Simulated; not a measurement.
# Charge transition levels of an O vacancy in rutile SnO2

Supercell of 71 atoms (a = 9.538 Å, b = 9.538 Å, c = 9.636 Å, α = 90.00°, β = 90.00°, γ = 90.00°), the single k point (¼, ¼, ¼) without its symmetry partners, the program with PAW and plane waves, without spin–orbit coupling. Each charge state was relaxed with PBEsol; other functionals are single points on PBEsol atoms; where several starts ran, each row takes the lowest. The valence top and gap of the host come from its small cell on a dense mesh, with the band extrema sought between the mesh points, lined up by the mean potential. Energies hold the monopole and alignment terms (assumed dielectric constant 12) and put the Fermi level at the host's valence top.

PBEsol (host gap 0.92 eV):

```csv
charge,energy less that of q = +2 (eV),moment (μB),nearest atoms to the placed atom or the middle of the vacant sites (Å)
+2,0.000,0 (no spin),"Sn 2.29, Sn 2.29, Sn 2.29, O 2.49, O 2.81, O 2.81"
+1*,0.985,1.0,"Sn 2.18, Sn 2.18, Sn 2.21, O 2.55, O 2.84, O 2.84"
0*,2.118,0 (no spin),"Sn 2.04, Sn 2.04, Sn 2.06, O 2.62, O 2.88, O 2.88"
−1*,4.571,0.6,"Sn 1.99, Sn 1.99, Sn 2.05, O 2.63, O 2.88, O 2.88"
```

(1) Where do the PBEsol transition levels lie? A level (q/q′) is [E(q′) − E(q)]/(q − q′).

HSE06 (host gap 2.75 eV):

```tsv
charge	energy less that of q = +2 (eV)	moment (μB)	nearest atoms to the placed atom or the middle of the vacant sites (Å)
+2	0.000	0 (no spin)	Sn 2.29, Sn 2.29, Sn 2.29, O 2.49, O 2.81, O 2.81
+1	2.310	1.0	Sn 2.18, Sn 2.18, Sn 2.21, O 2.55, O 2.84, O 2.84
0	4.777	0 (no spin)	Sn 2.04, Sn 2.04, Sn 2.06, O 2.62, O 2.88, O 2.88
```

(2) Where do the HSE06 transition levels lie? A level (q/q′) is [E(q′) − E(q)]/(q − q′).

(3) By HSE06 the formation energies against the elements at the valence top are -0.37 eV (q = +2), 1.94 eV (q = +1), 4.41 eV (q = 0). Which of these states is stable with the Fermi level 0.69 eV above the valence top?

* the charge sits partly or wholly in a band of the host, so this cell can't place a level with this state, and a match or miss with it says little.

A level within a few tenths of an eV of an edge may be shallow, or near the edge only because that functional's gap is too small. A cell of this size at one k point can't place a shallow carrier.

Semilocal functionals tend to spread a hole or an electron that a hybrid traps, and a hybrid on PBEsol atoms lacks the distortion that traps it.

Each state relaxed from few starts and may have missed a lower structure; the structure can change with the charge, also beyond the atoms listed.

By PBEsol the host's top filled band at this k point lies 0.17 eV below the valence top and its lowest empty band 1.13 eV above the conduction edge. A charge in those bands shifts the levels by as much, and the point-charge term doesn't apply to it.

A level outside the gap means that one of its two charge states isn't stable for a Fermi level in the gap, in this cell.

Results:

(1) Among the charges computed, from the valence top: (+2/+1) at 0.99 eV (with a starred state), above the gap; (+1/0) at 1.13 eV (with a starred state), above the gap; (0/−1) at 2.45 eV (with a starred state), above the gap.

(2) Among the charges computed, from the valence top: (+2/+1) at 2.31 eV; (+1/0) at 2.47 eV.

(3) E(q) + q·E_F gives 1.01 eV (q = +2), 2.63 eV (q = +1), 4.41 eV (q = 0), so q = +2 (charges beyond the list could lie lower).

In HSE06 both donor levels lie high in the gap, and the doubly positive vacancy is the lowest of the computed states over most of it. Removing oxygen leaves Sn 5s/5p dangling hybrids pointing into the vacancy. Their in-phase combination holds the two electrons and bonds the surrounding cations, which fits the Sn distances shrinking from 2.29 Å at q = +2 to 2.04–2.06 Å in the neutral state. This inward relaxation repays part of the repulsion between the two electrons and probably explains why the levels lie so close together. The singly positive state is thus left only a narrow window, too narrow to establish firmly that it is stable.

The formation energy of -0.37 eV at the valence top, referred to the elements and hence to oxygen-rich conditions, implies that vacancies would compensate holes and hinder p-type doping. For n-type material the neutral vacancy costs 4.41 eV under the same conditions, so an appreciable equilibrium concentration would require a much lower oxygen chemical potential. These results therefore don't establish the vacancy as the source of the n-type conductivity commonly seen in SnO2.

Wall time of the runs: PBEsol single point (5 runs, 2 to 72 atoms), 1.5 to 33 s each on 2 to 8 threads, plus one NVIDIA GB300 GPU for one of the runs; PBEsol relaxation (4 runs, 71 atoms), 4.1 to 13 s each on one NVIDIA GB200 or GB300 GPU, with 8 threads; HSE06 single point (8 runs, 2 to 72 atoms), 3.9 s to 14 min each on 2 to 8 threads, plus one NVIDIA GB300 GPU for 4 of the runs. They ran on 2 to 8 threads of Arm Neoverse V2 (where recorded), plus one NVIDIA GB200 or GB300 GPU for 9 of the runs. This isn't a like-for-like benchmark. Some machines were shared, so the times are rough. The program was a development build.
